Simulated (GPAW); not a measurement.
The system is AlCl.

```
CELL_PARAMETERS angstrom
0.00000 2.84863 2.84863
2.84863 0.00000 2.84863
2.84863 2.84863 0.00000
ATOMIC_POSITIONS crystal
Al 0.50000 0.50000 0.50000
Cl 0.00000 0.00000 0.00000
```

The cell was built by a generator and needn't be a form met in nature.

- Program: GPAW 26.7.0
- Task: relaxation of cell and atoms
- Functional: RPBE
- Potentials or basis: the program's PAW data sets (release 1.2.1) made for this functional
- Cutoff: 600 eV
- Basis: pw
- k mesh: 8 × 8 × 8
- Occupations: fermi-dirac, width 0.05 eV
- Spin: no spin polarisation

At the start: pressure 7.2 GPa; volume 23.12 Å³/atom.

Problem. Where does the relaxation end?

Solution. Over 5 steps the energy falls by 134.4 meV/atom and the volume is 30.21 Å³/atom (+30.7 %); space group Fm-3m (No. 225, to 0.05 Å).

The path:
```tsv
step	energy change (eV)	largest force (eV/Å)	pressure (GPa)	volume (Å³)
1	0.0000	0.0000	7.21	46.23
2	-0.0444	0.0000	6.33	47.27
3	-0.2593	0.0000	0.94	57.45
4	-0.2684	0.0000	0.14	59.97
5	-0.2688	0.0000	0.01	60.43
```

Final structure:
```yaml
crystal:
  lattice:
    - [0.00000, 3.11456, 3.11456]
    - [3.11456, 0.00000, 3.11456]
    - [3.11456, 3.11456, 0.00000]
  atoms:
    - { symbol: Al, position: [0.50000, 0.50000, 0.50000] }
    - { symbol: Cl, position: [0.00000, 0.00000, 0.00000] }
```

Caveat: the real-space grid changes only in steps as the cell moves; the volume moved by over 15 % at a fixed basis, so the end points are rough.

The RPBE cell relaxation behind this (2 atoms in its input) took 67 s of wall time on one thread of Arm Neoverse V1. The host was shared with other jobs.
